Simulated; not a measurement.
A N vacancy in zincblende BN, 63 atoms, charge 0

All numbers come from an electronic-structure code (PAW, plane waves, no spin–orbit coupling) at the single k point (¼, ¼, ¼) without its symmetry partners. The atoms were relaxed with PBEsol in a fixed cell; other functionals are single points on those atoms unless said otherwise. The valence top and gap of the host come from its small cell on a dense mesh, with the band extrema sought between the mesh points, lined up by the mean potential, PBEsol gap 4.30 eV, HSE06 gap 5.80 eV.

Cell: a = 7.212 Å, b = 7.212 Å, c = 7.212 Å, α = 90.00°, β = 90.00°, γ = 90.00°.

Nearest atoms after relaxation, from the placed atom (for vacancies from the middle of the vacant sites): B at 1.56 Å, B at 1.56 Å, B at 1.56 Å, B at 1.70 Å, N at 2.51 Å, N at 2.51 Å, N at 2.51 Å, N at 2.51 Å.

Chemical potentials μ are those of reference phases of the elements at zero temperature by the same functional (the usual solids, diamond for C, grey Sn, and the molecules H2, N2, O2, F2, Cl2, Br2 and S8).

```tsv
functional	E(defect) − E(host) − Σ nμ + q·E_VBM (eV)	monopole (eV)	alignment (eV)	formation energy at E_F = VBM (eV)	moment (μB)	wall time, shared host
PBEsol	7.82	0.00	0.00	7.82	1.0	6.7 s on NVIDIA GB200 (relaxation)
```

Estimate the formation energy and moment that HSE06 gives on these atoms.

8.08 eV at E_F = VBM, moment 1.0 μB.

HSE06 one-electron levels near the gap (the ten most localised at most), from the host's valence top:

```tsv
level (eV)	spin	filling	atoms sharing it	element of the atom with most weight
-0.12	up	1.00	13.1	B
0.23	down	1.00	10.2	B
4.24	up	1.00	5.1	B
```

All elements are taken at their own reference at once; growth conditions shift these energies, within the limits that competing phases set.

One k point and a cell of this size can leave errors of several tenths of an eV in such numbers.
